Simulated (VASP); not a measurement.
# CNH₃: screened Coulomb integrals of an active space by constrained RPA: how much room the molecule needs

CNH₃, molecule in box, 5 atoms in the cell. PBE, constrained RPA for the effective Coulomb interaction; PAW potentials C_GW, N_GW, H_GW (PBE set).

| Room added around the molecule (Å) | Empty bands asked for | Screened Coulomb integral, mean over all pairs of target states (eV) | Bare Coulomb integral, mean over all pairs (eV) | Screened exchange between different states, mean (eV) | Bare exchange between different states, mean (eV) | Time (s) |
|---|---|---|---|---|---|---|
| 5 | 88 | 8.90 | 12.13 | 0.44 | 0.52 | 15 |
| 7 | 195 | 8.96 | 11.83 | 0.43 | 0.52 | 42 |
| 9 | 365 | 8.91 | 11.64 | 0.43 | 0.52 | 97 |
| 11 | 613 | 8.91 | 11.64 | 0.43 | 0.52 | 337 |

## Input of the first row

INCAR.step1:
```
ENCUT    = 420            # plane-wave cutoff, eV
PREC     = Accurate       # precision mode
ISMEAR   = -1             # smearing method
SIGMA    = 0.02           # smearing width, eV
LASPH    = True           # aspherical terms in the spheres
EDIFF    = 1E-7           # SCF threshold, eV
GGA      = PE             # functional
ALGO     = Normal         # electronic algorithm
NELM     = 150            # most SCF steps
LWAVE    = True           # write WAVECAR
LCHARG   = False          # write CHGCAR
```

INCAR.step2, as INCAR.step1 but for:
```
- NELM = 150
+ NELM = 40
+ NELMIN = 12
+ NBANDS = 94
+ LOPTICS = True
```

INCAR.step3:
```
ENCUT    = 420            # plane-wave cutoff, eV
PREC     = Accurate       # precision mode
ISMEAR   = -1             # smearing method
SIGMA    = 0.02           # smearing width, eV
LASPH    = True           # aspherical terms in the spheres
GGA      = PE             # functional
ALGO     = CRPA           # electronic algorithm
NBANDS   = 96             # bands
ENCUTGW  = 80             # cutoff of the response function
PRECFOCK = Fast         
LOCALIZED_BASIS= BLOCH        
LWAVE    = False          # write WAVECAR
LCHARG   = False          # write CHGCAR
NCRPA_BANDS= 6 7          
NTARGET_STATES= 6 7           
```

KPOINTS:
```
k-points
0
Gamma
  1 1 1
```

POSCAR:
```
H3CN
1.0
    6.7100000000      0.0000000000      0.0000000000
    0.0000000000      7.8500000000      0.0000000000
    0.0000000000      0.0000000000      5.5700000000
C N H
1 1 3
Direct
    0.5292548400      0.4422993700      0.4963375200
    0.6276751100      0.5748853500      0.4489587100
    0.3723248900      0.4405031900      0.5510412900
    0.6029806200      0.3186815300      0.4830161600
    0.5417585700      0.6813184700      0.4682226200
```

Commands (each step's output is kept before the next begins):
```
cat potpaw_PBE.64/C_GW/POTCAR potpaw_PBE.64/N_GW/POTCAR potpaw_PBE.64/H_GW/POTCAR > POTCAR
cp INCAR.step1 INCAR
mpirun -np 8 vasp_std > vasp.out
cp INCAR.step2 INCAR
mpirun -np 8 vasp_std > vasp.out
cp INCAR.step3 INCAR
mpirun -np 8 vasp_std > vasp.out
```

VASP 6.6.1 took 15 s on 8 cores (Intel Xeon Platinum 8488C (Sapphire Rapids)), a shared host.
